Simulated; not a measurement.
**Mn started on a B site in zincblende BP, 64 atoms, charge +4**

The calculation used DFT, PBEsol, PAW, plane waves.

Command:

```sh
dft run in.yaml --threads 7 --pin off --max-ram 13300MiB --runs-dir r --events-out ev --progress --plain
```

The input less its lattice and atoms:

```yaml
crystal:
  symmetry: { detect: false }
kpoints:
  mp_grid: { grid: [1, 1, 1], shift: [0.25, 0.25, 0.25] }
hamiltonian:
  xc: pbesol
total_charge: 4
scf:
  occupations: { method: fermi_dirac, width: 0.01 }
relax:
  f_tol: 0.03
  max_steps: 80
  escape_saddle: false
  adjacent_minimum: "off"
output:
  forces: true
  eigenvalues: true
  populations: true
  charged_corrections: { epsilon: 11 }
```

Start:

```xyz
64
Lattice="9.0404 0.0000 0.0000 0.0000 9.0404 0.0000 0.0000 0.0000 9.0404" Properties=species:S:1:pos:R:3 pbc="T T T"
B     0.0100    9.0287    9.0358
B     0.0003    0.0139    4.5269
B     0.0218    4.4923    0.0056
B     0.0136    4.5101    4.5048
B     4.5373    0.0261    0.0231
B     4.5588    0.0344    4.5715
B     4.5602    4.5023    9.0254
B     2.2480    2.2610    9.0403
B     2.2763    2.2551    4.5196
B     2.2475    6.7627    0.0164
B     2.2814    6.8014    4.5222
B     6.7822    2.2607    0.0256
B     6.7642    2.2512    4.5488
B     6.7512    6.7608    0.0090
B     6.7787    6.7653    4.5206
B     2.2212    9.0388    2.2843
B     2.3010    9.0353    6.7650
B     2.2553    4.5101    2.2756
B     2.2401    4.5486    6.7737
B     6.7816    0.0204    2.3013
B     6.7993    0.0397    6.7914
B     6.7837    4.5071    2.2546
B     6.7810    4.5427    6.7738
B     9.0303    2.2529    2.2807
B     0.0152    2.2551    6.8034
B     8.9905    6.7818    2.2264
B     0.0033    6.7824    6.8041
B     4.4933    2.2692    2.2762
B     4.5435    2.2637    6.7516
B     4.5386    6.7929    2.2673
B     4.5498    6.7887    6.7595
Mn    4.5375    4.5435    4.5032
P     1.1180    1.1569    1.1415
P     1.1248    1.0919    5.6340
P     1.1286    5.5987    1.1145
P     1.1264    5.6248    5.6605
P     5.6748    1.1404    1.1563
P     5.6546    1.1193    5.6724
P     5.6575    5.6385    1.1467
P     5.6581    5.6939    5.6429
P     3.4136    3.3785    1.1298
P     3.3400    3.4108    5.6516
P     3.3881    7.9429    1.1292
P     3.3758    7.8909    5.6328
P     7.9605    3.3824    1.1468
P     7.8912    3.3917    5.6701
P     7.9155    7.9070    1.1175
P     7.9163    7.9127    5.6086
P     3.3951    1.1085    3.3688
P     3.4177    1.1210    7.9227
P     3.3802    5.6289    3.3606
P     3.3973    5.6382    7.8971
P     7.9325    1.1315    3.3841
P     7.9232    1.1178    7.8939
P     7.8924    5.6343    3.3845
P     7.9034    5.6954    7.8688
P     1.1166    3.4081    3.3878
P     1.1453    3.3827    7.9290
P     1.1588    7.9145    3.3907
P     1.1227    7.8964    7.9391
P     5.6600    3.3719    3.3906
P     5.6158    3.3835    7.9033
P     5.6651    7.9214    3.3688
P     5.6419    7.9416    7.9515
```

Steps:

| step | energy less the first (eV) | largest force component (eV/Å) |
| --- | --- | --- |
| start | 0.000 | 3.085 |
| 1 | -1.721 | 0.934 |
| 2 | -1.979 | 0.382 |
| 3 | -2.030 | 0.157 |
| 4 | -2.045 | 0.072 |
| 5 | -2.048 | 0.037 |
| 6 | -2.048 | 0.016 |

A structure on the way, about -1.98 eV from the start:

```
B Mn P
1.0
     9.04038    0.00000    0.00000
     0.00000    9.04038    0.00000
     0.00000    0.00000    9.04038
B Mn P
31 1 32
Direct
  0.00018 0.99993 0.99997
  0.00183 0.00135 0.50064
  0.00218 0.49947 0.00220
  0.00110 0.50081 0.50072
  0.49996 0.00105 0.00140
  0.50152 0.00049 0.50153
  0.50135 0.50072 0.99995
  0.24961 0.24983 0.00050
  0.24820 0.24777 0.49917
  0.25043 0.75131 0.00029
  0.24688 0.75501 0.50308
  0.75120 0.25032 0.00063
  0.75463 0.24620 0.50266
  0.75074 0.75055 0.00119
  0.75424 0.75349 0.49915
  0.24950 0.00035 0.25016
  0.25075 0.00019 0.75114
  0.24794 0.49949 0.24819
  0.24634 0.50266 0.75417
  0.75110 0.00024 0.25081
  0.75082 0.00150 0.75094
  0.75466 0.50307 0.24649
  0.75448 0.49811 0.75363
  0.00052 0.24937 0.24965
  0.00024 0.25033 0.75164
  0.99981 0.75161 0.25035
  0.00110 0.75043 0.75136
  0.49843 0.24781 0.24759
  0.50325 0.24638 0.75458
  0.50290 0.75447 0.24656
  0.49887 0.75340 0.75376
  0.49613 0.49420 0.49550
  0.12463 0.12447 0.12420
  0.12353 0.12337 0.62691
  0.12361 0.62705 0.12350
  0.12442 0.62494 0.62521
  0.62740 0.12318 0.12328
  0.62505 0.12403 0.62486
  0.62516 0.62504 0.12409
  0.63092 0.63206 0.63099
  0.37451 0.37402 0.12298
  0.36345 0.36340 0.63994
  0.37458 0.87603 0.12348
  0.37452 0.87638 0.62559
  0.87647 0.37438 0.12329
  0.87655 0.37441 0.62535
  0.87582 0.87499 0.12461
  0.87560 0.87527 0.62566
  0.37439 0.12282 0.37407
  0.37460 0.12300 0.87645
  0.36460 0.63892 0.36450
  0.37442 0.62521 0.87663
  0.87690 0.12285 0.37443
  0.87526 0.12441 0.87518
  0.87685 0.62547 0.37477
  0.87522 0.62621 0.87476
  0.12311 0.37422 0.37423
  0.12324 0.37424 0.87642
  0.12397 0.87604 0.37432
  0.12465 0.87522 0.87553
  0.64045 0.36315 0.36330
  0.62545 0.37461 0.87660
  0.62569 0.87630 0.37448
  0.62594 0.87504 0.87543
```

End:

```
B Mn P
1.0
     9.04038    0.00000    0.00000
     0.00000    9.04038    0.00000
     0.00000    0.00000    9.04038
B Mn P
31 1 32
Direct
  0.00077 0.00045 0.00064
  0.00149 0.00119 0.50055
  0.00150 0.50035 0.00138
  0.00087 0.50102 0.50121
  0.50064 0.00116 0.00135
  0.50130 0.00055 0.50120
  0.50131 0.50100 0.00072
  0.25017 0.24988 0.00131
  0.24955 0.24927 0.49953
  0.25049 0.75167 0.00044
  0.24642 0.75523 0.50354
  0.75196 0.25017 0.00049
  0.75552 0.24612 0.50355
  0.75097 0.75068 0.00091
  0.75291 0.75261 0.49871
  0.25020 0.00113 0.25007
  0.25048 0.00026 0.75185
  0.24954 0.49936 0.24944
  0.24640 0.50334 0.75543
  0.75198 0.00028 0.25039
  0.75094 0.00073 0.75085
  0.75554 0.50337 0.24631
  0.75293 0.49850 0.75281
  0.00144 0.24987 0.25004
  0.00057 0.25016 0.75190
  0.00059 0.75170 0.25036
  0.00101 0.75067 0.75088
  0.49965 0.24929 0.24942
  0.50365 0.24612 0.75543
  0.50366 0.75522 0.24629
  0.49881 0.75258 0.75279
  0.48542 0.48519 0.48534
  0.12502 0.12469 0.12487
  0.12380 0.12351 0.62757
  0.12382 0.62740 0.12366
  0.12443 0.62547 0.62569
  0.62767 0.12347 0.12369
  0.62573 0.12412 0.62565
  0.62578 0.62546 0.12427
  0.62224 0.62192 0.62213
  0.37525 0.37497 0.12351
  0.36335 0.36306 0.64538
  0.37456 0.87719 0.12297
  0.37540 0.87668 0.62578
  0.87751 0.37427 0.12299
  0.87703 0.37510 0.62579
  0.87557 0.87526 0.12429
  0.87426 0.87397 0.62720
  0.37528 0.12338 0.37513
  0.37455 0.12278 0.87738
  0.36333 0.64521 0.36321
  0.37539 0.62558 0.87688
  0.87752 0.12281 0.37446
  0.87553 0.12408 0.87545
  0.87703 0.62561 0.37531
  0.87426 0.62703 0.87416
  0.12362 0.37498 0.37514
  0.12309 0.37426 0.87740
  0.12314 0.87721 0.37445
  0.12441 0.87523 0.87545
  0.64549 0.36308 0.36328
  0.62589 0.37510 0.87692
  0.62589 0.87671 0.37529
  0.62730 0.87394 0.87415
```

Self-consistency was reached.

Time: 30 s of wall time on 7 threads of a Neoverse-V2 processor, on a host shared with other runs; peak host memory 1.4 GiB.

Question: How much energy did the relaxation gain, and which atom moved most?

Answer: 2.05 eV in 6 steps, from a start with small random displacements; atom 32 (Mn) moved 0.25 Å, the median atom 0.04 Å (drift of the whole cell removed).

The run had no spin, and a state with a moment may lie lower. The one k point has no symmetry partners, which can distort the end along one axis.
